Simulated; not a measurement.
# LiCuO2: the cost of one run

Computed with an electronic-structure code (DFT PBE+U+D3(BJ), scalar-relativistic, plane waves, PAW, unless a step's input says otherwise).

4 further runs of the same task are left out: 1 that didn't finish, 3 set aside as unsound or not needed.

## Step 1: The starting structure

It takes space group C2/m (No. 12, monoclinic). Conventional cell: a = 6.379 Å, b = 2.766 Å, c = 6.102 Å, α = 90.00°, β = 121.41°, γ = 90.00°. Na (site symmetry 2/m) is surrounded by 6 O at 2.36 to 2.37 Å. Around Cu (site symmetry 2/m) lie 4 O at 1.85 Å. O (site symmetry m) has 2 Cu at 1.85 Å and 3 Na at 2.36 to 2.37 Å as nearest neighbours.

Structure file:

```cif
data_structure
_symmetry_space_group_name_H-M 'C2/m'
_symmetry_Int_Tables_number 12
_cell_length_a 6.3790
_cell_length_b 2.7657
_cell_length_c 6.1022
_cell_angle_alpha 90.000
_cell_angle_beta 121.413
_cell_angle_gamma 90.000
_cell_volume 91.88
loop_
_atom_site_label
_atom_site_type_symbol
_atom_site_symmetry_multiplicity
_atom_site_Wyckoff_symbol
_atom_site_fract_x
_atom_site_fract_y
_atom_site_fract_z
_atom_site_occupancy
Na1 Na 2 c 0.50000 0.50000 0.50000 1
Cu1 Cu 2 a 0.00000 0.00000 0.00000 1
O1 O 4 i 0.43279 0.00000 0.77054 1
```

It is the result of an earlier relaxation at this level (volume 11.48 Å³/atom; gap on the mesh: 0.73 eV).

Its energy, with the smearing taken to zero, is -9245.2842 eV for the 4-atom cell on a 10×10×4 mesh; differences below count from it.

## Step 2: Next: Na replaced by Li

All Na sites take Li; the start cell is scaled by the change of radius.

The cell holds 1 Li, 1 Cu, 2 O: a = 3.327 Å, b = 3.327 Å, c = 5.849 Å, α = 118.70°, β = 118.70°, γ = 46.88°.

## Step 3: Quick check of gap, pressure and forces

input.yaml reads:

```yaml
crystal:
  lattice:
    - [3.0525539527, -1.3235068707, -0.0188596408]
    - [3.0525539527, 1.3235068707, -0.0188596408]
    - [-3.0304280391, 0.0, 5.0031184953]
  atoms:
    - { symbol: Li, position: [0.5, 0.5, 0.5] }
    - { symbol: Cu, position: [0.0, 0.0, 0.0], spin: 1.0 }
    - { symbol: O, position: [0.6622481298, 0.6622481298, 0.2294607905] }
    - { symbol: O, position: [0.3377518702, 0.3377518702, 0.7705392095] }
basis:
  ecutwfc: 420
kpoints:
  mp_grid: { grid: [8, 8, 4] }
hamiltonian:
  xc: pbe
  dispersion: d3bj
  hubbard: { sites: [{ species: Cu, l: d, u_eff: 4.0 }] }
scf:
  occupations: { method: gaussian, width: 0.1 }
  lower_state_search: "off"
output:
  forces: true
  stress: true
  eigenvalues: true
  populations: true
magnetization:
  spin_polarized: true
```

On the command line:

```bash
dft run input.yaml --threads 2 --pin off --max-ram 5120MiB --backend cpu --events-out ev --progress --plain --runs-dir out
```

**Question.** How long does this run take on 2 threads of Intel Xeon Platinum 8259CL at 2.50GHz (Skylake/Cascade Lake), shared host, and how much memory does it need?

About 10 s, with a peak of 0.5 GiB.
